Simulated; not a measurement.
Input and command of a calculation (plane waves; scalar-relativistic PAW potentials unless the input names others):

```yaml
crystal:
  lattice:
    - [3.8812559077, 0.0, 0.0]
    - [-1.9406279538, 3.3612662146, 0.0]
    - [0.0, 0.0, 34.1806040247]
  atoms:
    - { symbol: Ga, position: [0.3333333333, 0.6666666667, 0.4612742225], spin: 2.0 }
    - { symbol: P, position: [0.6666666667, 0.3333333333, 0.4445451734] }
    - { symbol: Ga, position: [0.0, 0.0, 0.5550475932] }
    - { symbol: P, position: [0.3333333333, 0.6666666667, 0.5391330109] }
  periodic: [true, true, false]
basis:
  ecutwfc: 420
kpoints:
  mp_grid: { grid: [12, 12, 1] }
hamiltonian:
  xc: pbe
  dispersion: d3bj
scf:
  occupations: { method: gaussian, width: 0.02 }
  max_iter: 80
output:
  forces: true
  eigenvalues: true
  stress: true
```

```bash
dft run input.yaml --threads 1 --pin off --max-ram 2560MiB --backend cpu --events-out ev --progress --plain --runs-dir out
```

Question: What will the program do with this input?

Answer: The program refuses it, because of a moment without spin polarisation (crystal.atoms[0].spin: not typed → 2.0). Without that key it is accepted.

Abridged log:
```
Error: inconsistent input (magnetization.spin_polarized): false but per-atom `spin:`, `per_species`, `initial_magnetization`, `magnetic_field`, or `spin_locking` is set
```